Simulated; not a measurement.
Input and command of a plane-wave DFT calculation:

```yaml
crystal:
  lattice:
    - [6.3900142516, 0.0, 0.0]
    - [0.0, 6.3900142516, 0.0]
    - [0.0, 0.0, 6.3900142516]
  atoms:
    - { symbol: Ba, position: [0.0, 0.5, 0.25] }
    - { symbol: Ba, position: [0.0, 0.5, 0.75] }
    - { symbol: Ba, position: [0.25, 0.0, 0.5] }
    - { symbol: Ba, position: [0.75, 0.0, 0.5] }
    - { symbol: Ba, position: [0.5, 0.75, 0.0] }
    - { symbol: Ba, position: [0.5, 0.25, 0.0] }
    - { symbol: V, position: [0.0, 0.0, 0.0], spin: 2.0 }
    - { symbol: V, position: [0.5, 0.5, 0.5], spin: 2.0 }
basis:
  ecutwfc: 420
kpoints:
  mp_grid: { grid: [4, 4, 4] }
hamiltonian:
  xc: pbe
scf:
  occupations: { method: gaussian, width: 0.1 }
  lower_state_search: "off"
output:
  forces: true
  stress: true
  eigenvalues: true
  populations: true
magnetization:
  spin_polarized: true
```

```bash
dft run input.yaml --threads 1 --pin off --max-ram 2560MiB --backend cpu --events-out ev --progress --plain --runs-dir out
```

Processor: Arm Neoverse V2, 1 thread, on a host shared with other jobs.

Q: Estimate time, memory and problem size.

A: About 41 s on 1 thread of Arm Neoverse V2, on a shared host, peak memory 0.66 GiB. It solves 54 bands at 10 k points (the mesh reduced by the symmetry that the task leaves, which can be less than the crystal's) with about 5137 plane waves, in 13 SCF iterations.
